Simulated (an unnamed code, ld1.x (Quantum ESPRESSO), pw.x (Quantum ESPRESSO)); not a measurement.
## Equation-of-state test of one TM potential (chromium)

```json
{
  "Element": "chromium",
  "Generator": "ld1.x (Quantum ESPRESSO) 7.5",
  "Type": "norm-conserving Troullier–Martins (Kleinman–Bylander form)",
  "Functional": "PBE",
  "Relativity": "scalar-relativistic",
  "Frozen core": "[Ar]",
  "Valence charge": "6",
  "Reference configuration": "3d5 4s1 4p0",
  "Partial waves": "4p (bound, empty): rc 3.10 bohr; 3d (bound): rc 2.20 bohr; 4f channel at -0.15 Ry: rc 3.20 bohr; 4s (bound): rc 2.10 bohr",
  "Local potential": "the s channel",
  "Core correction": "Bessel-smoothed model core, default radius (core density twice the valence density)"
}
```

Crystal test: sc Cr in pw.x 7.5, no spin, 14³ k-points, Fermi–Dirac smearing 0.01 Ry, cutoffs 100/400 Ry. The reference is all-electron LAPW (unnamed code) with the same functional, mesh and smearing; V0 and B0 come from Birch–Murnaghan fits to the pressures at five volumes. Errors are pseudo minus all-electron; Δ is the rms difference of the E(V) curves that follow from these fits, minima aligned, over ±6 % about the mean V0. Mesh and smearing are coarse, so the numbers serve the comparison and aren't converged zero-temperature values; the lattice is a test structure that the element need not adopt. Spin polarisation and strong correlation are left out, which matters for this element.

All-electron: a0 = 2.341 Å (V0 = 12.82 Å³/atom), B0 = 186.0 GPa.

Problem. How far does the potential miss the all-electron equation of state?

Solution. mean pressure error (GPa): +5.10; a0 (Å): 2.362; a0 error (%): +0.93; B0 error (%): -4.7; Δ (meV/atom): 14.2. The largest radius (3.20 bohr) exceeds half the bond length (2.22 bohr), so the spheres overlap, which is one possible source of error among others. This is a poor potential for the solid.

```
V (Å³/atom)  P all-electron (GPa)  P pseudo (GPa)
     12.282                  8.76           14.44
     12.605                  3.30            8.69
     12.928                 -1.50            3.60
     13.251                 -5.72           -0.91
     13.574                 -9.42           -4.89
```

Problem. At the middle volume, how do free energy and pressure move when the wave cutoff is lowered (ecutrho kept at four times it)?

Solution.

```json
{"cutoff (Ry)": "45", "shift of F (meV/atom)": "+452.8", "shift of P (GPa)": "-40.32"}
{"cutoff (Ry)": "60", "shift of F (meV/atom)": "+14.6", "shift of P (GPa)": "-0.56"}
{"cutoff (Ry)": "80", "shift of F (meV/atom)": "+8.4", "shift of P (GPa)": "-0.05"}
```

The run at the middle volume (120 k-points, 8 iterations) took about 13 s on one core of a shared host (Neoverse-V2, 96 threads, 742 GiB, load 59).
